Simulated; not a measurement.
Input deck for the program, then the block of the output on the nuclei.

The cell is a refined structure from the COD, relaxed with PBE at fixed cell and then changed (z stretched by 3 %, ions relaxed).

```yaml
crystal:
  lattice:
    - [2.9209999115, 0.0, 0.0]
    - [-1.4604999557, 2.5296601278, 0.0]
    - [0.0, 0.0, 10.77277]
  atoms:
    - { symbol: Li, position: [0.0, 0.0, 0.0] }
    - { symbol: Li, position: [0.0, 0.0, 0.5] }
    - { symbol: Nb, position: [0.3333333333, 0.6666666667, 0.75], spin: 2.0 }
    - { symbol: Nb, position: [0.6666666667, 0.3333333333, 0.25], spin: 2.0 }
    - { symbol: O, position: [0.3333333333, 0.6666666667, 0.1232868525] }
    - { symbol: O, position: [0.6666666667, 0.3333333333, 0.6232868525] }
    - { symbol: O, position: [0.3333333333, 0.6666666667, 0.3767131475] }
    - { symbol: O, position: [0.6666666667, 0.3333333333, 0.8767131475] }
magnetization:
  spin_polarized: true
kpoints:
  mp_grid: { grid: [12, 12, 3] }
scf:
  occupations: { method: fermi_dirac, width: 0.02 }
hamiltonian:
  xc: pbe
  pseudopotentials: { kind: paw }
output:
  forces: true
  stress: true
  populations: true
  efg:
    quadrupole_moments_barn: { Li: -0.0401, Nb: -0.32, O: -0.02558 }
    contact_densities: true
  write_density: true
  write_potential: true
  elf: true
  volumetric_format: npy
relax:
  f_tol: 0.02
  max_steps: 60
```

```sh
dft run input.yaml --threads 1 --pin off --max-ram 3072MiB --backend cpu --events-out ev --progress --plain --runs-dir out
```

The run relaxes the ions first, and the block belongs to the relaxed positions.

Of the output, the block on the nuclei alone is shown; the set-up, the SCF iterations, energies, forces and stress are cut. One atom of each set with nearly equal values is shown.

```
--- PAW observables at the nuclei: V_zz in 10²¹ V/m², potentials from the cell's mean, atoms counted from 1 ---
  atom   1  Li V_zz =    -0.016317   η = 0.0000   by run symmetry: allowed   C_q = +0.0158 MHz
            electrostatic potential = -174.554943 V   contact ρ = 94.390934 e/Å³   contact ρ_s (e/Å³): all electrons +0.000000, valence -0.000000
  atom   3  Nb V_zz =    +4.100665   η = 0.0000   by run symmetry: allowed   C_q = -31.7292 MHz
            electrostatic potential = -6137.406350 V   contact ρ = 540904.258275 e/Å³   contact ρ_s (e/Å³): all electrons +0.000000, valence -0.000000
  atom   5  O  V_zz =    -1.357286   η = 0.0000   by run symmetry: allowed   C_q = +0.8395 MHz
            electrostatic potential = -626.375363 V   contact ρ = 2156.854066 e/Å³   contact ρ_s (e/Å³): all electrons -0.000000, valence -0.000000
```

The relaxation (3 steps) took 27 s of wall time (27 s of CPU time) and 0.6 GiB at its peak, on 1 thread of Intel Xeon Platinum 8488C (Sapphire Rapids) (x86_64; 16 cores open to the job, memory cap 3.0 GiB, no GPU), a shared host with a load of 0.3 a core.

Without spin–orbit coupling (the program notes it for Nb) the gradients can shift by some per cent, and by up to a factor of two, as the program warns. The start moments die out, and the run ends without spin.
